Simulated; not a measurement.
**AlAs: a trial structure relaxed**

Aim: relax a trial structure of AlAs and see where it ends.

Program: an electronic-structure code. Level of theory: DFT PBE, scalar-relativistic, plane waves, PAW. These are calculated values, not measurements.

## 1. The system as given

It takes space group P6_3mc (No. 186, hexagonal). Conventional cell: a = 4.046 Å, b = 4.046 Å, c = 13.256 Å, α = 90.00°, β = 90.00°, γ = 120.00°. Around Al (site symmetry 3m) lie 4 As at 2.48 Å. Around Al (site symmetry 3m) lie 4 As at 2.48 to 2.49 Å. As (site symmetry 3m) has 4 Al at 2.48 Å as nearest neighbours. As (site symmetry 3m) has 4 Al at 2.48 to 2.49 Å as nearest neighbours.

Coordinates:

```
CELL_PARAMETERS angstrom
4.04568 0.00000 0.00000
-2.02284 3.50366 0.00000
0.00000 0.00000 13.25619
ATOMIC_POSITIONS crystal
Al 0.00000 0.00000 0.09365
Al 0.00000 0.00000 0.59365
Al 0.33333 0.66667 0.34373
Al 0.66667 0.33333 0.84373
As 0.00000 0.00000 0.40663
As 0.00000 0.00000 0.90663
As 0.33333 0.66667 0.15599
As 0.66667 0.33333 0.65599
```

The start is the relaxed end of an invented cell (made as: 4-connected net, two elements alternating (P6_3mc, No. 186)), taken up again for a closer look.

## 2. A first look at the guess

Input file input.yaml:

```yaml
crystal:
  lattice:
    - [4.0456771, 0.0, 0.0]
    - [-2.0228386, 3.5036592, 0.0]
    - [0.0, 0.0, 13.2561922]
  atoms:
    - { symbol: Al, position: [0.0, 0.0, 0.093654] }
    - { symbol: Al, position: [0.0, 0.0, 0.593654] }
    - { symbol: Al, position: [0.3333333, 0.6666667, 0.343728] }
    - { symbol: Al, position: [0.6666667, 0.3333333, 0.843728] }
    - { symbol: As, position: [0.0, 0.0, 0.406631] }
    - { symbol: As, position: [0.0, 0.0, 0.906631] }
    - { symbol: As, position: [0.3333333, 0.6666667, 0.155987] }
    - { symbol: As, position: [0.6666667, 0.3333333, 0.655987] }
basis:
  ecutwfc: 420
kpoints:
  mp_grid: { grid: [6, 6, 2] }
hamiltonian:
  xc: pbe
scf:
  occupations: { method: gaussian, width: 0.1 }
  lower_state_search: "off"
output:
  forces: true
  stress: true
  eigenvalues: true
```

Run with:

```sh
dft run input.yaml --threads 4 --pin off --max-ram 8192MiB --backend cpu --events-out ev --progress --plain --runs-dir out
```

Log, shortened:

```text
[...]
SCF converged after 7 iterations
Free energy (F): -21578.420126 eV
[...]
E sigma→0 (E₀):  -21578.420126 eV
Fermi energy:    6.863184 eV
[...]
--- Forces (eV/Å), atoms counted from 1 ---
  atom   1  Al    -0.00000000     0.00000000     0.00443774
  atom   2  Al     0.00000000    -0.00000000     0.00443774
  atom   3  Al     0.00000000    -0.00000000     0.00292328
  atom   4  Al    -0.00000000     0.00000000     0.00292328
  atom   5  As    -0.00000000     0.00000000    -0.00429060
  atom   6  As     0.00000000    -0.00000000    -0.00429060
  atom   7  As     0.00000000    -0.00000000    -0.00306666
  atom   8  As    -0.00000000     0.00000000    -0.00306666
[...]
--- Stress (GPa, compression-positive) ---
        0.043360      -0.000000      -0.000000
       -0.000000       0.043360       0.000000
       -0.000000       0.000000      -0.061431
  P = ⅓ Tr σ = 0.0084 GPa (0.084 kbar)
--- Band table (eV; the first three rows and the last of 14) ---
[...]
```

It took 2.2 s on 4 threads of Arm Neoverse V1, shared host; peak memory 0.51 GiB.

Read-out: pressure 0.0 GPa, largest force 0.00 eV/Å, gap on this mesh 1.66 eV. The coarse relaxation is skipped.

## 3. Relaxation on the finer mesh

Edit input.yaml of step 2 so:

```diff
@@ -17,3 +17,3 @@
 kpoints:
-  mp_grid: { grid: [6, 6, 2] }
+  mp_grid: { grid: [12, 12, 2] }
 hamiltonian:
@@ -21,4 +21,3 @@
 scf:
-  occupations: { method: gaussian, width: 0.1 }
-  lower_state_search: "off"
+  occupations: { method: gaussian, width: 0.02 }
 output:
@@ -27 +26,10 @@
   eigenvalues: true
+  write_density: true
+  write_potential: true
+  elf: true
+  volumetric_format: npy
+relax:
+  adjacent_minimum: "off"
+  f_tol: 0.01
+  max_steps: 80
+  cell: { stress_tol: 0.05 }
```

Run with:

```sh
dft run input.yaml --threads 4 --pin off --max-ram 8192MiB --backend cpu --events-out ev --progress --plain --runs-dir out
```

Log, shortened:

```text
Warning: RAYON_NUM_THREADS=4 ignored (pool sized by the plan → 4); use --threads N
[...]
Pseudopotentials: kind: paw
Pseudopotential: Al, paw, valence charge 3, recommended cutoff 420 eV (normal), Al.paw
Pseudopotential: As, paw, valence charge 15, recommended cutoff 420 eV (normal), As.paw
Functional definition: PBE
[...]
Crystal: 8 atoms, lattice volume = 187.902 Å³
Basis set: ecut = 420 eV, 3657 PW (Γ), exchange–correlation on 60×60×180 points (8 copies of the dense FFT grid, shifted against one another)
Bands: 44, of which v1, the nominal top of the filled ones, is band 36 counted from 1 (35 counted from 0)
Symmetry: 12 space group operations
Space group: P63mc (ITA 186), of the structure as read, at distance tolerance 5.7e-5 Å
k-points: 38 of 288
[...]
SCF iter   1: F=—  HF=-21578.447462 eV  |F-HF|=—  |Δ(HF+E_count)|=         —  Δρ=1.68e-3  dr2=1.01e-2  ethr=1.77e-3  ⟨swp⟩=7.4  Hψ=7087  notcnv=0
[...]
       -0.000000       0.000000       0.001951
  P = ⅓ Tr σ = 0.0029 GPa (0.029 kbar)
--- Band table (eV; the first three rows and the last of 38) ---
[...]
--- Relaxed structure (1 steps of the walk, 1 accepted, 1 SCFs on fresh bases) ---
  F+E_penalty+E_count = -21578.44460765 eV   max|allowed force component| = 1.944e-3 eV/Å   (the final SCF, on the basis selected at the relaxed cell)
  cell:  # Å, volume = 187.9022 Å³
    - [4.045677132268709, 2.8867513522822525e-8, 0.0]
    - [-2.0228385911343545, 3.5036591576207217, 0.0]
    - [0.0, 0.0, 13.2561922]
  atoms:
    - { symbol: Al, position: [0.0, 0.0, 0.093654] }
    - { symbol: Al, position: [0.0, 0.0, 0.593654] }
    - { symbol: Al, position: [0.33333333333333326, 0.6666666666666665, 0.343728] }
    - { symbol: Al, position: [0.6666666666666665, 0.3333333333333332, 0.843728] }
    - { symbol: As, position: [0.0, 0.0, 0.406631] }
    - { symbol: As, position: [0.0, 0.0, 0.9066310000000001] }
    - { symbol: As, position: [0.33333333333333326, 0.6666666666666665, 0.155987] }
    - { symbol: As, position: [0.6666666666666665, 0.3333333333333332, 0.655987] }
```

Wall time 16 s (4 threads of Arm Neoverse V1, shared host); peak memory 0.63 GiB.

Relaxation path:

```
step  E - E(step 1) (eV/cell)  largest force component (eV/Å)  pressure (GPa)  volume (Å³)
   1                   0.0000                          0.0019            0.00       187.90
   2                   0.0000                          0.0019            0.00       187.90
```

Step 1 is the start. Step 2 repeats the geometry before it on a plane-wave basis chosen anew for that cell, so its energy need not be comparable with the rows above.

|  | before | after | change |
| --- | --- | --- | --- |
| a (Å) | 4.046 | 4.046 | 0.0 % |
| b (Å) | 4.046 | 4.046 | 0.0 % |
| c (Å) | 13.256 | 13.256 | 0.0 % |
| volume (Å³/atom) | 23.49 | 23.49 | 0.0 % |
| shortest distance (Å) | 2.478 | 2.478 | 0.0 % |
| space group (0.01 Å) | P6_3mc | P6_3mc | same |

The run keeps the 12 symmetry operations of the start, so it could not have lowered the symmetry.

Density in a lattice plane of the grid's cell (edges 4.05 and 13.26 Å, at 0.000 of the third edge), which holds Al and As.

Ten even steps from ' ' (0.03 e/Å³) to '@' (31.04 e/Å³):
```
..              
@@..          ..
                
                
                
                
                
                
                
                
..              
@@::          ::
                
                
                
                
                
                
                
                
```
Columns run along the first of these edges and rows up along the second, over one cell in 8 and 20 even steps from the bottom left corner. Atoms in the plane (fractional): Al at (0.00, 0.09), Al at (0.00, 0.59), As at (0.00, 0.41), As at (0.00, 0.91).

ELF in the same plane.

Ten even steps from '0' (0.03) to '9' (0.90):
```
56630366
24763674
67863687
44322234
00024200
12455542
14876784
20876780
23321233
99500059
56630366
24763674
67863687
44322234
00024200
12455542
15876785
30876780
33321233
99500059
```
Columns run along the first of these edges and rows up along the second, over one cell in 8 and 20 even steps from the bottom left corner. Atoms in the plane (fractional): Al at (0.00, 0.09), Al at (0.00, 0.59), As at (0.00, 0.41), As at (0.00, 0.91).

Both are smooth fields of the valence electrons: close to the nuclei they are not physical.

Maxima of ELF outside the ion cores: 0.93 on the Al–As line, 1.1 Å from Al.

(Continued in part 2 of 2.)
